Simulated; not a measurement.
Level of theory: DFT PBE, scalar-relativistic, plane waves, PAW. All cells share a 420 eV cutoff and Γ-centred k meshes spaced at most about 0.3 Å⁻¹ (about 0.25 or finer for metals, 2π included). No spin polarisation.

All energies are static (0 K, no zero-point motion).

Two forms of YTaSe3 were relaxed alike.

A.

```
CELL_PARAMETERS angstrom
7.04662 0.00000 0.00000
-3.52331 6.10255 0.00000
0.00000 0.00000 5.40494
ATOMIC_POSITIONS crystal
Y 0.33333 0.66667 0.75000
Y 0.66667 0.33333 0.25000
Ta 0.00000 0.00000 0.00000
Ta 0.00000 0.00000 0.50000
Se 0.81500 0.63000 0.75000
Se 0.37000 0.18500 0.75000
Se 0.81500 0.18500 0.75000
Se 0.18500 0.37000 0.25000
Se 0.63000 0.81500 0.25000
Se 0.18500 0.81500 0.25000
```

B.

```
CELL_PARAMETERS angstrom
5.00892 0.00000 0.00000
0.00000 5.00892 0.00000
0.00000 0.00000 5.00892
ATOMIC_POSITIONS crystal
Y 0.50000 0.50000 0.50000
Ta 0.00000 0.00000 0.00000
Se 0.50000 0.00000 0.00000
Se 0.00000 0.50000 0.00000
Se 0.00000 0.00000 0.50000
```

**Question.** Which is lower in energy, and by how much?

**Answer.** A is lower, by 244 meV/atom. A has the hexagonal perovskite (2H) type, space group P6_3/mmc (No. 194), 23.2 Å³/atom and no gap on its mesh; B has the cubic perovskite type, space group Pm-3m (No. 221), 25.1 Å³/atom and no gap. The denser one is the lower, and pressure would at first widen the difference. In A, Y is surrounded by 6 Se at 3.25 Å and 6 Se at 3.53 Å; Ta has 6 Se at 2.63 Å and 2 Ta at 2.70 Å; Se is surrounded by 2 Ta at 2.63 Å, 2 Se at 3.14 Å, 2 Y at 3.25 Å, 4 Se at 3.52 Å and 2 Y at 3.53 Å. In B, Y has 12 Se at 3.54 Å; Ta is surrounded by 6 Se at 2.50 Å; around Se lie 2 Ta at 2.50 Å, 4 Y at 3.54 Å and 8 Se at 3.54 Å. Both come from invented guesses.

Spin–orbit coupling, which can matter for Ta, is left out. Cells relaxed within their symmetry can be saddle points.
